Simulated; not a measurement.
**Polymorphs of Si3W2**

Method: DFT PBE, scalar-relativistic, plane waves, PAW. Settings: cutoff 420 eV, Γ-centred meshes spaced at most about 0.3 Å⁻¹, and about 0.25 Å⁻¹ or finer for metals (2π included), Gaussian smearing. No spin polarisation.

Formation energies are uncorrected and refer to the elements' standard structures at the same level.

These are static total energies at zero pressure. Larger cells and other orderings weren't all tried, so the list isn't exhaustive. Spin–orbit coupling, which can matter for W, is left out.

Invented guesses were relaxed alike, and ends that match in structure were merged. ΔE counts from the first row. Coordination counts Si atoms around W (those within 1.25 times the shortest such distance or 1.15 times the sum of covalent radii; a plus sign parts nearer from farther groups; a slash parts the counts of unlike sites). The ends were matched against large subsets of the Crystallography Open Database and the Materials Project, so a missing match doesn't prove that a structure is unreported.

| # | reached from | type and space group | atoms | Å³/atom | coordination | ΔE (meV/atom) | gap on mesh (eV) | in databases |
| --- | --- | --- | --- | --- | --- | --- | --- | --- |
| 1 | Ga3Pt2 type (P-3m1) | P-3m1 (No. 164) | 5 | 16.6 | W 5+3 | 0 | 0.00 | no match |
| 2 | Nd2O3 type (P321), changed on relaxing | P-62m (No. 189) | 5 | 15.9 | W 6 | 35 | 0.00 | no match |
| 3 | random cell | Cmmm (No. 65) | 5 | 19.4 | W 2 | 1242 | 0.00 | no match |
| 4 | random cell | Pm-3m (No. 221) | 10 | 85.2 | W 2/6 | 2719 | 0.00 | no match |

The lowest: Space group P-3m1 (No. 164), trigonal, a = 4.362 Å, c = 5.024 Å. Si on a site of symmetry -3m is surrounded by 6 W at 2.58 Å and 6 Si at 3.19 Å; around Si on a site of symmetry 3m lie 2 W at 2.51–2.52 Å, 3 Si at 2.75 Å, 3 W at 2.89 Å and 3 Si at 3.19 Å; W is surrounded by 5 Si at 2.51–2.58 Å, 3 W at 2.75 Å and 3 Si at 2.89 Å. Its energy over the elements is +0.19 eV/atom. It can't be a ground state, since the elements alone are lower. An observed structure of this formula, if there is one, may be missing.

```yaml
crystal:
  lattice:
    - [4.36184, 0.00000, 0.00000]
    - [-2.18092, 3.77747, 0.00000]
    - [0.00000, 0.00000, 5.02359]
  atoms:
    - { symbol: Si, position: [0.00000, 0.00000, 0.00000] }
    - { symbol: Si, position: [0.33333, 0.66667, 0.60914] }
    - { symbol: Si, position: [0.66667, 0.33333, 0.39086] }
    - { symbol: W, position: [0.33333, 0.66667, 0.11049] }
    - { symbol: W, position: [0.66667, 0.33333, 0.88951] }
```

The second: Space group P-62m (No. 189), hexagonal, a = 4.809 Å, c = 3.961 Å. Si has 2 Si at 2.50 Å, 4 W at 2.60 Å and 4 Si at 2.92 Å; W has 6 Si at 2.60 Å and 3 W at 2.78 Å. Counting Si atoms around W, the first has W 5+3 and the second has W 6. The second holds Si–Si units of three or more atoms (shortest 2.50 Å); in the first the shortest Si–Si distance is 2.75 Å, near bonding range too. Cells relaxed within their symmetry can be saddle points. Some types were kept out of the candidates beforehand, so the set may lack a known form.
